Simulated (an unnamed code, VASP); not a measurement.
# Cross-check of SiC (F-43m) between VASP and the unnamed code, part 2 of 2

One calculation is typed for both programs; each brings its own data sets. How far apart do they land? Of the first pair: The cell is taken from a series of runs on this material, whose earlier steps may have relaxed, scaled, displaced or heated it; both programs get it as it stands.

VASP 6.6.1 and the unnamed code.

So far. Step 2 (VASP: single point, r2SCAN, pair 1): The run ends at a pressure of -0.34 GPa.

### 6. VASP: single point, r2SCAN, start cell, pair 2

Level of this step: r2SCAN; plane waves and PAW (Si, C) (VASP).

The same cell, functional and mesh now go to VASP, with its own data sets.

INCAR

```
SYSTEM = Si32C31
PREC = Accurate
ENCUT = 580
EDIFF = 1E-06
NELM = 120
ISMEAR = 0
SIGMA = 0.01
LREAL = Auto
ALGO = Normal
METAGGA = R2SCAN
LASPH = .TRUE.
NELECT = 250
NBANDS = 176
LORBIT = 11
LWAVE = .FALSE.
LCHARG = .FALSE.
ISIF = 2
ISYM = 0
GGA_COMPAT = .FALSE.
EFERMI = MIDGAP
LMIXTAU = .TRUE.
NCORE = 2
```

POSCAR

```
Si32C31
1.0
    8.7131849710      0.0000000000      0.0000000000
    0.0000000000      0.0000000000     -8.7131849710
    0.0000000000      8.7131849710      0.0000000000
Si C
32 31
Direct
    0.9951207279      0.9970010966      0.9996421515
    0.0053237708      0.2518095286      0.2511454775
    0.2540429254      0.0009758774      0.2539537502
    0.2504706381      0.2506836487      0.9943219385
    0.0017670921      0.9971304408      0.4953553740
    0.0006674942      0.2552924111      0.7478846164
    0.2465104330      0.0029198278      0.7534966860
    0.2465011367      0.2538415066      0.4975647842
    0.9954316361      0.4983222570      0.9969594356
    0.9953168675      0.7531635128      0.2509946716
    0.2464090923      0.4964742530      0.2527576319
    0.2453566643      0.7516299748      0.9970483813
    0.9966308531      0.5020489080      0.4958310898
    0.0008055608      0.7555922458      0.7510037973
    0.2496191699      0.4964897468      0.7454764270
    0.2493503819      0.7446504374      0.4980276460
    0.4973781705      0.0006133234      0.9949325074
    0.5054322862      0.2483292857      0.2507924493
    0.7542626516      0.9965261842      0.2483593551
    0.7537389625      0.2527323829      0.0033887723
    0.4995046030      0.9995891284      0.4942977814
    0.4973552168      0.2548869337      0.7514324580
    0.7488280143      0.0037477685      0.7458154534
    0.7537678842      0.2527580910      0.4966644246
    0.4994907160      0.5055836660      0.9987780588
    0.4951735805      0.7520330421      0.2523456127
    0.7464450739      0.4977320021      0.2538921195
    0.7474812048      0.7448827291      0.9993683137
    0.4967635847      0.5040422090      0.4975270254
    0.4976120689      0.7489223541      0.7448945502
    0.7454735578      0.4973742684      0.7523550828
    0.7474161310      0.7479656431      0.4952974159
    0.1298047733      0.1278088327      0.3736020767
    0.1283847415      0.3709667602      0.1227183864
    0.3756889141      0.1281756331      0.1202702575
    0.1299583337      0.1266046806      0.8725981401
    0.1208248193      0.3752953726      0.6210743853
    0.3762406067      0.1286648916      0.6207622147
    0.3792869096      0.3718411822      0.8771387300
    0.1194743373      0.6235471895      0.3744651366
    0.1300686263      0.8738487735      0.1274317031
    0.3783635962      0.6252300414      0.1296435234
    0.3710724621      0.8761191258      0.3790313199
    0.1298051176      0.6218676658      0.8751714815
    0.1243945817      0.8744937730      0.6193161304
    0.3703673239      0.6276843678      0.6270645026
    0.3724858374      0.8699753334      0.8738333945
    0.6216256189      0.1263735366      0.3794335838
    0.6251023039      0.3767305539      0.1304703164
    0.8727572094      0.1234045878      0.1199647435
    0.8804398191      0.3736311132      0.3737898381
    0.6241234426      0.1267497481      0.8803943708
    0.6252920164      0.3776871501      0.6300619140
    0.8713337345      0.1256007997      0.6293734172
    0.8748927086      0.3704862241      0.8714583732
    0.6215200318      0.6207669202      0.3767030094
    0.6214698779      0.8708698398      0.1231537037
    0.8727743099      0.6300513553      0.1265684137
    0.8712123093      0.8725515440      0.3785480293
    0.6257505170      0.6293405934      0.8786776621
    0.6265131543      0.8721936956      0.6202287703
    0.8742259031      0.6240529747      0.6193934845
    0.8741153809      0.8806629293      0.8747196376
```

KPOINTS

```
Points of the shifted mesh
1
Reciprocal
 0.2500000000  0.2500000000  0.2500000000 1
```

Potentials, in the order of the species: Si and C (PBE family, release 64).

Launch:

```console
mpirun -np 8 vasp_std
```

Numbers of over 12 decimals in the logs are rounded to 6 here.

Log:

```text
[banner, memory and clock lines left out]
running    8 mpi-ranks, on    1 nodes
[...]
[... a notice as in an earlier step ...]

 LDA part: xc-table for (None), standard interpolation
 POSCAR, INCAR and KPOINTS ok, starting setup
[...]
entering main loop
       N       E                     dE             d eps       ncg     rms          rms(c)
DAV:   1     0.645704892045E+03    0.64570E+03   -0.12508E+05   352   0.145E+03
DAV:   2    -0.623131440180E+03   -0.12688E+04   -0.11991E+04   432   0.244E+02
DAV:   3    -0.713272475836E+03   -0.90141E+02   -0.89132E+02   432   0.602E+01
DAV:   4    -0.715163215799E+03   -0.18907E+01   -0.18832E+01   424   0.963E+00
DAV:   5    -0.715211536102E+03   -0.48320E-01   -0.48272E-01   432   0.146E+00BRMIX: very serious problems
 the old and the new charge density differ
 old charge density:   252.00000 new  250.00000
    0.514E+01
DAV:   6    -0.646643755318E+03    0.68568E+02   -0.16933E+02   408   0.232E+01    0.290E+01
DAV:   7    -0.614655381631E+03    0.31988E+02   -0.13515E+01   424   0.857E+00    0.118E+01
DAV:   8    -0.617498842411E+03   -0.28435E+01   -0.11505E+01   384   0.821E+00    0.661E+00
DAV:   9    -0.619435617323E+03   -0.19368E+01   -0.35066E+00   392   0.537E+00    0.246E+00
[...]
DAV:  25    -0.620453374005E+03   -0.26757E-05   -0.87341E-07   224   0.292E-03    0.926E-02
DAV:  26    -0.620453375479E+03   -0.14741E-05   -0.16724E-07   224   0.145E-03    0.929E-02
DAV:  27    -0.620453376320E+03   -0.84132E-06   -0.64868E-08   200   0.618E-04
   1 F= -.62045338E+03 E0= -.62045338E+03  d E =0.000000E+00
```

Hardware: 8 MPI ranks of Intel Xeon 6975P-C (Granite Rapids), shared host.

OUTCAR, selected parts (step 6):

```text
  Total      -23.8071003    -26.1295359    -25.3538744     -4.5315576     -1.0632624      0.0557026
  in kB      -57.6615461    -63.2865582    -61.4078817    -10.9755752     -2.5752550      0.1349135
  external PRESSURE =     -60.7853287 kB  Pullay stress =       0.0000000 kB

 POSITION                                       TOTAL-FORCE (eV/Angst)
 -----------------------------------------------------------------------------------
      8.67067      8.71007     -8.68705         1.507925      0.022101     -0.732718
      0.04639      2.18828     -2.19406        -0.829108     -1.034911      0.863283
      2.21352      2.21275     -0.00850        -0.283009     -1.374372     -0.038586
      2.18240      8.66371     -2.18425         0.343177      0.729378      0.243253
      0.01540      4.31612     -8.68818        -0.502163      1.532125     -0.845710
      0.00582      6.51646     -2.22441        -0.122233      0.136156      2.201472
      2.14789      6.56536     -0.02544         0.437437     -1.623311      0.833251
      2.14781      4.33537     -2.21177        -0.160000      1.534908      1.391944
      8.67338      8.68669     -4.34197         0.856173      0.593923     -0.883406
      8.67238      2.18696     -6.56245         0.883848     -0.955491      0.263031
      2.14701      2.20232     -4.32587        -0.405248     -1.642497     -1.607177
      2.13784      8.68747     -6.54909         0.471682      0.887402      0.742293
      8.68383      4.32027     -4.37444        -0.152656      1.005151      0.050399
      0.00702      6.54363     -6.58362        -0.344137     -0.574022      0.944489
[...]
-----------------------------------------------------------------------------------
    total drift:                                0.015332     -0.019291     -0.011709

  FREE ENERGIE OF THE ION-ELECTRON SYSTEM (eV)
  ---------------------------------------------------
  free  energy   TOTEN  =      -620.4533763199 eV

  energy  without entropy=     -620.4533763199  energy(sigma->0) =     -620.45337632

[... 1 part as in an earlier step ...]

[... 1 further part left out ...]
[key lines of the parts left out:]
E-fermi :   8.4646
```

The run ends at a pressure of -6.08 GPa, with forces up to 2.6 eV/Å.

### 7. Differences

What differs besides the data sets and the points named for the pairs above, as far as they apply: fixed occupations in the unnamed code, narrow Gaussian smearing in VASP. Total energies have different zeros and are not compared.

Forces on 8 of the 63 atoms, those with the largest forces and the largest differences (eV/Å; atoms numbered as in POSCAR):

```csv
atom,"unnamed code x, y, z","VASP x, y, z"
Si6,"-0.120, 0.132, 2.211","-0.122, 0.136, 2.201"
Si8,"-0.146, 1.526, 1.380","-0.160, 1.535, 1.392"
Si11,"-0.395, -1.631, -1.598","-0.405, -1.642, -1.607"
Si18,"0.268, -1.770, 1.202","0.289, -1.780, 1.210"
Si29,"1.098, 2.126, -0.069","1.107, 2.135, -0.085"
C46,"0.200, -1.509, 1.650","0.186, -1.506, 1.645"
C53,"-1.209, -2.197, 0.508","-1.207, -2.187, 0.520"
C54,"1.299, -1.850, -0.548","1.293, -1.845, -0.542"
```

The forces differ by 6.4 meV/Å r.m.s., which is 0.7 % of the r.m.s. force of 0.896 eV/Å (both taken over all components). VASP's last cycles still show a density residual of 9e-03, so its state may not be settled. The cell carries a charge of +2 e against a uniform background, so its pressure also hangs on how the neutralising background is counted, and in a defect's cell a gap may be the spacing between its levels.

### 8. VASP: single point, r2SCAN, pair 3

With cell and atoms fixed, the geometry can't cause a difference; cores, projectors, grids and the points listed under the comparison can.

INCAR

```
SYSTEM = Si32C31
PREC = Accurate
ENCUT = 580
EDIFF = 1E-06
NELM = 120
ISMEAR = -1
SIGMA = 0.01
LREAL = Auto
ALGO = Normal
METAGGA = R2SCAN
LASPH = .TRUE.
NBANDS = 176
LORBIT = 11
LWAVE = .FALSE.
LCHARG = .FALSE.
ISIF = 2
ISYM = 0
GGA_COMPAT = .FALSE.
LMIXTAU = .TRUE.
KPAR = 4
```

POSCAR

```
Si32C31
1.0
    8.7131849710      0.0000000000      0.0000000000
    0.0000000000      0.0000000000     -8.7131849710
    0.0000000000      8.7131849710      0.0000000000
Si C
32 31
Direct
    0.0015195479      0.9982826558      0.0001239476
    0.0018305309      0.2491500347      0.2481971388
    0.2503603219      0.9988014338      0.2489647216
    0.2495927391      0.2491500347      0.0004349307
    0.9987256158      0.9986016684      0.4991315884
    0.9985977921      0.2502378272      0.7508923413
    0.2495620012      0.0020146227      0.7472739795
    0.2373205080      0.2616081002      0.4884770228
    0.0060874205      0.4963630570      0.0046918202
    0.0060656177      0.7445069714      0.2522881522
    0.2900164915      0.4530929804      0.2886208912
    0.2536837525      0.7445069714      0.0046700175
    0.0015594239      0.5012600066      0.5008165908
    0.0012722496      0.7493694030      0.7508262463
    0.2505212994      0.5003747199      0.7504951603
    0.2495767780      0.7486036835      0.5002302270
    0.5005271886      0.9986016684      0.9973300155
    0.4898726232      0.2616081002      0.2359249077
    0.7486695798      0.0020146227      0.2481664008
    0.7522879416      0.2502378272      0.9972021918
    0.4978018870      0.0042250898      0.4964062868
    0.4985803892      0.2527883923      0.7456867517
    0.7494887258      0.0010223776      0.7480931255
    0.7470823520      0.2527883923      0.4971847890
    0.5022121911      0.5012600066      0.0001638236
    0.5016258273      0.7486036835      0.2481811776
    0.7518907606      0.5003747199      0.2491256990
    0.7522218466      0.7493694030      0.9998766493
    0.4926630044      0.5081154460      0.4912674042
    0.5004686587      0.7515156520      0.7494102573
    0.7493208123      0.5010031180      0.7479252120
    0.7508058576      0.7515156520      0.4990730584
    0.1197962689      0.1186586537      0.3733736600
    0.1294312945      0.3703271382      0.1280356942
    0.3747692603      0.1186586537      0.1184006686
    0.1243103787      0.1237452187      0.8736318421
    0.1199765243      0.3754910761      0.6306372432
    0.3719950535      0.1311839525      0.6183562578
    0.3756924224      0.3749065147      0.8747093578
    0.1301693536      0.6199888150      0.3795997711
    0.1262653618      0.8721055501      0.1248697615
    0.3809953714      0.6199888150      0.1287737533
    0.3753825692      0.8742994664      0.3739869690
    0.1261326352      0.6240137896      0.8767009406
    0.1243235088      0.8753790678      0.6250876792
    0.3748188958      0.6296899788      0.6293089019
    0.3753098049      0.8748747988      0.8733483717
    0.6197518580      0.1311839525      0.3705994532
    0.6320328434      0.3754910761      0.1185809241
    0.8750274424      0.1237452187      0.1229147784
    0.8761049580      0.3749065147      0.3742968221
    0.6243506655      0.1260193942      0.8716989590
    0.6219767442      0.3780303824      0.6205811440
    0.8730945592      0.1260193942      0.6229550652
    0.8755430998      0.3757227281      0.8741474994
    0.6307045022      0.6296899788      0.3734232954
    0.6264832794      0.8753790678      0.1229279085
    0.8780965408      0.6240137896      0.1247370350
    0.8747439720      0.8748747988      0.3739142046
    0.6264968404      0.6263409888      0.8730024245
    0.6238209825      0.8776216079      0.6224253822
    0.8743980248      0.6263409888      0.6251012401
    0.8752073942      0.8751104280      0.8738117938
```

KPOINTS

```
Points of the shifted mesh
8
Reciprocal
 0.2500000000  0.2500000000  0.2500000000 1
 0.2500000000  0.2500000000  0.7500000000 1
 0.2500000000  0.7500000000  0.2500000000 1
 0.2500000000  0.7500000000  0.7500000000 1
 0.7500000000  0.2500000000  0.2500000000 1
 0.7500000000  0.2500000000  0.7500000000 1
 0.7500000000  0.7500000000  0.2500000000 1
 0.7500000000  0.7500000000  0.7500000000 1
```

Launch:

```console
mpirun -np 8 vasp_std
```

Log:

```text
[banner, memory and clock lines left out]
running    8 mpi-ranks, on    1 nodes
[...]
|                                                                             |
|           W    W    AA    RRRRR   N    N  II  N    N   GGGG   !!!           |
|           W    W   A  A   R    R  NN   N  II  NN   N  G    G  !!!           |
|           W    W  A    A  R    R  N N  N  II  N N  N  G       !!!           |
|           W WW W  AAAAAA  RRRRR   N  N N  II  N  N N  G  GGG   !            |
|           WW  WW  A    A  R   R   N   NN  II  N   NN  G    G                |
|           W    W  A    A  R    R  N    N  II  N    N   GGGG   !!!           |
|                                                                             |
|     For optimal performance we recommend to set                             |
|       NCORE = 2 up to number-of-cores-per-socket                            |
|     NCORE specifies how many cores store one orbital (NPAR=cpu/NCORE).      |
|     This setting can greatly improve the performance of VASP for DFT.       |
[...]
|     multi-core architectures or massively parallel machines. Do your        |
|     Unfortunately you need to use the default for GW and RPA                |
|     calculations (for HF NCORE is supported but not extensively tested      |
|     yet).                                                                   |
|                                                                             |

 [... a notice as in an earlier step ...]

 LDA part: xc-table for (None), standard interpolation
 POSCAR, INCAR and KPOINTS ok, starting setup
[...]
entering main loop
       N       E                     dE             d eps       ncg     rms          rms(c)
DAV:   1     0.674248179646E+03    0.67425E+03   -0.12633E+05  2816   0.146E+03
DAV:   2    -0.601169472891E+03   -0.12754E+04   -0.12021E+04  3416   0.246E+02
DAV:   3    -0.693465115720E+03   -0.92296E+02   -0.91147E+02  3456   0.608E+01
DAV:   4    -0.695484000490E+03   -0.20189E+01   -0.20098E+01  3400   0.985E+00
[...]
DAV:  17    -0.602014229175E+03    0.10290E-03   -0.12349E-03  3056   0.121E-01    0.141E-01
DAV:  18    -0.602014750226E+03   -0.52105E-03   -0.32867E-04  3144   0.487E-02    0.766E-02
DAV:  19    -0.602014750394E+03   -0.16764E-06   -0.63575E-06  3512   0.585E-03
   1 F= -.60201475E+03 E0= -.60201283E+03  d E =-.384296E-02
```

Hardware: 8 MPI ranks of Intel Xeon 6975P-C (Granite Rapids), shared host.

From OUTCAR (step 8):

```text
  Total       -3.9488262     -3.9460186     -6.0957748     -9.4873335     -7.9380646     -7.9342299
  in kB       -9.5641813     -9.5573813    -14.7641583    -22.9786203    -19.2262421    -19.2169545
  external PRESSURE =     -11.2952403 kB  Pullay stress =       0.0000000 kB

 POSITION                                       TOTAL-FORCE (eV/Angst)
 -----------------------------------------------------------------------------------
      0.01324      0.00108     -8.69822        -0.143496     -0.145538      0.150693
      0.01595      2.16259     -2.17089        -0.657015      0.119814      0.286086
      2.18144      2.16928     -8.70274        -0.033870     -0.035828      0.426631
      2.17475      0.00379     -2.17089         0.119554     -0.657294      0.288232
      8.70208      4.34903     -8.70100        -0.280824      0.557705      0.091318
      8.70097      6.54266     -2.18037        -0.170919     -0.033989      0.538586
      2.17448      6.51114     -0.01755        -0.200311     -0.012825      0.036094
      2.06782      4.25619     -2.27944        -0.256706      1.626755      1.388336
      0.05304      0.04088     -4.32490        -0.307553     -0.308767     -0.747418
      0.05285      2.19823     -6.48703        -0.196392     -0.445645     -0.121455
      2.52697      2.51481     -3.94788        -1.477819     -1.479424     -1.825185
      2.21039      0.04069     -6.48703        -0.445580     -0.192356     -0.122060
      0.01359      4.36371     -4.36757        -0.497042      0.129140      0.133145
      0.01109      6.54209     -6.52939        -0.132821      0.100211     -0.073257
[...]
-----------------------------------------------------------------------------------
    total drift:                                0.022337     -0.010412      0.012467

  FREE ENERGIE OF THE ION-ELECTRON SYSTEM (eV)
  ---------------------------------------------------
  free  energy   TOTEN  =      -602.0147503938 eV

  energy  without entropy=     -602.0109074307  energy(sigma->0) =     -602.01282891

[... 1 part as in an earlier step ...]
```

The run ends at a pressure of -1.13 GPa, with forces up to 2.8 eV/Å.

### 9. The unnamed code: single point, r2SCAN, pair 3

The same cell, functional, mesh and smearing now go to the unnamed code.

The cell is taken from a series of runs on this material, whose earlier steps may have relaxed, scaled, displaced or heated it; both programs get it as it stands.

input.yaml

```yaml
crystal:
  checkpoint: "../qm2.relax.run"
  host: checkpoint
basis:
  ecutwfc: 500
  xc_grid: 2
hamiltonian:
  xc: r2scan
  pseudopotentials: { kind: paw, paw: { folder: soft_1 } }
kpoints:
  mp_grid: { grid: [2, 2, 2], shift: [0.5, 0.5, 0.5] }
scf:
  occupations: { method: fermi_dirac, width: 0.01 }
  max_iter: 80
output:
  forces: true
  eigenvalues: true
  charged_corrections: { defect_position: [0.375, 0.375, 0.375] }
checkpoint:
  read: "../qm2.relax.run"
  write: "../qm2.point_neutral.run"
  compress: false
  write_wavefunctions: false
  write_every: 100000
```

Launch:

```console
dft run input.yaml --threads 4 --pin off --max-ram 7536MiB --backend cpu --events-out ev --progress --plain --runs-dir out
```

Log:

```text
checkpoint.read: the saved state was converged at a total charge of -2 e, and this run's is 0 e: a saved density that it takes is scaled to its electron count
crystal.checkpoint: the structure is that of <dir>, a `relax` run, at its step 13: its result, under r2scan at a charge of -2 e; 63 atoms read, 0 with a starting moment; this deck's charge is 0 e; crystal.structure_sha256 for this input is
[...]
Crystal: 63 atoms, lattice volume = 661.501 Å³
[...]
atom  62  C      0.08536937    -0.12639195     0.02339143
  atom  63  C      0.04281975     0.04296775    -0.01504101
  max |Σ_I F_I| component: 5.28e-3 eV/Å
--- Band table (eV) ---
  k-point 0: bands = [... 122 lower, 8.7551, 8.9311, 8.9670, 9.8409, 10.2463, 11.7748, 11.8946, 12.0512, ... 16 higher]
  k-point 1: bands = [... 122 lower, 8.7338, 8.9535, 8.9934, 9.8550, 10.2682, 11.7438, 11.9170, 12.0232, ... 16 higher]
  k-point 2: bands = [... 122 lower, 8.6254, 9.0294, 9.0299, 10.1708, 10.2109, 11.4410, 11.9145, 11.9470, ... 16 higher]
  k-point 3: bands = [... 122 lower, 8.7338, 8.9534, 8.9934, 9.8549, 10.2683, 11.7439, 11.9171, 12.0231, ... 16 higher]
[key lines of the parts left out:]
SCF converged after 10 iterations
```

It took 46 s on 4 threads of Arm Neoverse V1, shared host; peak memory 3 GiB.

### 10. Side by side

The two programs side by side:

```
              quantity  unnamed  VASP  difference
gap on the k mesh (eV)   0.040  0.040       0.000
```

Forces on 9 of the 63 atoms, those with the largest forces and the largest differences (eV/Å; atoms numbered as in POSCAR):

```
atom         unnamed x, y, z            VASP x, y, z
 Si8    -0.247, 1.632, 1.391    -0.257, 1.627, 1.388
Si11  -1.493, -1.493, -1.840  -1.478, -1.479, -1.825
Si18    1.630, -0.247, 1.389    1.628, -0.256, 1.389
Si29    1.349, 1.349, -0.600    1.348, 1.349, -0.607
 C33   0.529, -0.475, -0.810   0.526, -0.478, -0.806
 C34     0.523, 0.523, 0.451     0.515, 0.515, 0.456
 C40     0.346, 0.155, 0.305     0.338, 0.161, 0.298
 C46   -0.341, -0.841, 0.697   -0.346, -0.836, 0.690
 C56   -0.841, -0.342, 0.696   -0.834, -0.347, 0.689
```

The forces differ by 4.3 meV/Å r.m.s., which is 1.0 % of the r.m.s. force of 0.443 eV/Å (both taken over all components). A gap on the mesh is an upper bound, since the band edges may lie between its points.

### 11. Outcome

```
difference in gap on the k mesh (single point, r2SCAN, pair 1)     : -0.0057 eV
r.m.s. force difference (single point, r2SCAN, start cell, pair 2) : 0.71 % of the r.m.s. force
r.m.s. force difference (single point, r2SCAN, pair 3)             : 0.97 % of the r.m.s. force
```

What this shows: The r.m.s. force difference is 0.97 % of the r.m.s. force (single point, r2SCAN, pair 3), within the 3 % picked in this series as the mark of a large difference. 2 further pairs of this series are not shown here. Such differences can come from data sets, numerical settings and the points named under the comparisons, not from the functional's error against experiment.

[Lines on the potential files, build, host, timing and source positions are cut from VASP's logs without a mark.]

[Logs are printed without paths, hosts, clocks, repeated set-up lines and the standing remarks that a program may print on its own settings, such as how far it seeks lower states.]

[Hosts, paths, dates, database ids (printed as entryN), source tags and the programs' standing remarks are cut or masked in the printed files.]

[VASP runs that did not converge can be left out without a line of their own.]
